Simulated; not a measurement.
**Relaxing Ti2InC**

These are results of DFT r2SCAN, scalar-relativistic, plane waves, PAW, not measurements.

Ti2InC was placed on the sites of a reported CaCN2 cell (R-3m, No. 166), with In in place of Ca, Ti in place of N, at a guessed volume.

Input of the last, converged step (default PAW datasets):

```yaml
crystal:
  lattice:
    - [2.4170230759, 1.3954689235, 3.1958707689]
    - [-2.4170230759, 1.3954689235, 3.1958707689]
    - [0.0, -2.7909378471, 3.1958707689]
  atoms:
    - { symbol: Ti, position: [0.2893901813, 0.2893901813, 0.2893901813] }
    - { symbol: Ti, position: [0.7106098187, 0.7106098187, 0.7106098187] }
    - { symbol: In, position: [0.0, 0.0, 0.0] }
    - { symbol: C, position: [0.5, 0.5, 0.5] }
basis:
  ecutwfc: 500
kpoints:
  mp_grid: { grid: [12, 12, 12] }
hamiltonian:
  xc: r2scan
scf:
  occupations: { method: gaussian, width: 0.1 }
output:
  forces: true
  stress: true
  eigenvalues: true
relax:
  adjacent_minimum: "off"
  f_tol: 0.01
  max_steps: 80
  cell: { stress_tol: 0.05 }
```

Launched as:

```bash
dft run input.yaml --threads 1 --pin off --max-ram 2560MiB --backend cpu --events-out ev --progress --plain --runs-dir out
```

It took 2.8 min on 1 thread of Arm Neoverse V1, on a shared host, peak memory 0.74 GiB.

End of the output:

```
SCF converged after 5 iterations
Free energy (F): -10870.263969 eV
Harris-Foulkes:  -10870.263969 eV  (|F-HF|=0.00e0)
Internal energy: -10870.243050 eV  (E = F + TS)
E sigma→0 (E₀):  -10870.253509 eV
Entropy (-TS):   -0.020919 eV (-5.230 meV/atom)
Fermi energy:    12.356115 eV
--- Per-component energies (eV) ---
  E_band       = -347.566522
  E_kinetic    = 873.073757
  E_local      = -2799.718575  (includes V_loc(G=0)·N_el)
  E_nonlocal   = 409.168392
  E_hartree    = 1127.477389
  E_xc         = -434.633796
  E_vxc        = -439.082224  (∫ρ·V_xc dr)
  E_paw        = -6395.843257  (= ΣΔE_a)
  E_vpaw       = -675.800459  (= ΣTr[D̂ρ^β])
  E_aug_tail   = 0.000182  (compensation charges beyond the density's cutoff)
  E_vtau       = 29.837479  (kinetic-family band-sum trace: ∫τ·v_τ [+ j·A + Jᵃ·Aᵃ] dr)
  E_ewald      = -3650.201000
  E_core_change = 0.433858  (= ΣΔE_core)
  E_smearing   = -0.020919  (= −TS)
  E_closure    = 0.000000  (closes the sum)
  Σ components = -10870.263969   (vs F -10870.263969, Δ=0.00e0)
--- Forces (eV/Å), atoms counted from 1 ---
  atom   1  Ti     0.00000000     0.00000000    -0.00438134
  atom   2  Ti     0.00000000     0.00000000     0.00438134
  atom   3  In     0.00000000     0.00000000     0.00000000
  atom   4  C      0.00000000     0.00000000     0.00000000
  max |Σ_I F_I| component: 1.85e-17 eV/Å
--- Stress (GPa, compression-positive) ---
        0.016920       0.000000       0.000000
        0.000000       0.016920       0.000000
        0.000000       0.000000       0.039525
  P = ⅓ Tr σ = 0.0245 GPa (0.245 kbar)
--- Relaxed structure (3 steps of the walk, 3 accepted, 1 SCFs on fresh bases) ---
  F+E_penalty+E_count = -10870.26396894 eV   max|allowed force component| = 4.381e-3 eV/Å   (the final SCF, on the basis selected at the relaxed cell)
  cell:  # Å, volume = 64.7961 Å³
    - [2.417677, 1.395847, 3.200086]
    - [-2.417677, 1.395847, 3.200086]
    - [0.000000, -2.791694, 3.200086]
  atoms:
    - { symbol: Ti, position: [0.289928, 0.289928, 0.289928] }
    - { symbol: Ti, position: [0.710072, 0.710072, 0.710072] }
    - { symbol: In, position: [0.000000, 0.000000, 0.000000] }
    - { symbol: C, position: [0.500000, 0.500000, 0.500000] }
```

Total energies depend on the potentials used, so only differences within one code and one set of settings carry meaning.

The result has space group R-3m (No. 166). Ti is coordinated by 1 C at 2.02 Å; In is coordinated by 8 Ti at 2.78–2.82 Å and 6 C at 3.22 Å; around C lie 2 Ti at 2.02 Å.

Against the elements it lies at 0.49 eV/atom. Energies over the elements count from the elements' standard structures at the same level, with no empirical corrections.

The k mesh leaves about 4 meV/atom of noise in metals.

Symmetry constrained the relaxation, so the result can be a saddle point.